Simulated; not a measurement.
# Rb$_{2}$MoCl$_{6}$, a cell with some sites substituted

```
Mo Rb Cl
1.0
    -0.00687    4.89049    4.83808
     4.88096    0.03305    4.79815
     4.91171    4.88131    0.00231
Mo Rb Cl
1 2 6
Direct
  0.01949 0.96950 0.00950
  0.23747 0.25517 0.25185
  0.74294 0.75142 0.74165
  0.74954 0.23974 0.28366
  0.22432 0.77546 0.23819
  0.21884 0.76345 0.75154
  0.75997 0.23213 0.77219
  0.24372 0.23750 0.78315
  0.76898 0.76001 0.23918
```

The numbers come from plane-wave PAW DFT: PBE, no spin polarisation, 420 eV, 3×3×3 Γ-centred k points, fermi-dirac occupations (width 0.1 eV). Nothing was relaxed.

- Stress: The pressure is 5.7 GPa (compression positive), so with the atoms held at these fractions the cell would first expand; the forces are large, so a full relaxation may end otherwise. The principal stresses 2.4, 6.3, 8.5 GPa differ, so its shape would change too.
- Electronic structure: It is a metal, with about 10 states/eV a cell as the mean within 0.25 eV of the Fermi level, mostly Mo d (68 %) and Cl p (28 %).
- Forces: The largest is on Mo1: 4.53 eV/Å, components (1.50, -4.00, 1.52). It makes 147° with the line to a nearest neighbour, Cl5 at 2.12 Å, pointing away from it.
- Charges: Bader charges in e: Rb +0.86, Mo +1.76, Cl -0.66 to -0.50. In the mean Mo gives up most and Cl takes most.

Origin: a cell with some sites substituted, so it need not be a known compound. Caveats: many states at the Fermi level without spin polarisation, so a magnetic state may lie lower; the Fermi level lies in a narrow band between gaps, which spin or distortion may split; correlation that this level lacks may open a gap in such a compound; the k mesh is coarse if the cell is a metal; atoms or cell far from equilibrium.

The run behind this (9 atoms in its input) took 41 s on 2 threads (processor not recorded). The program was a development build.
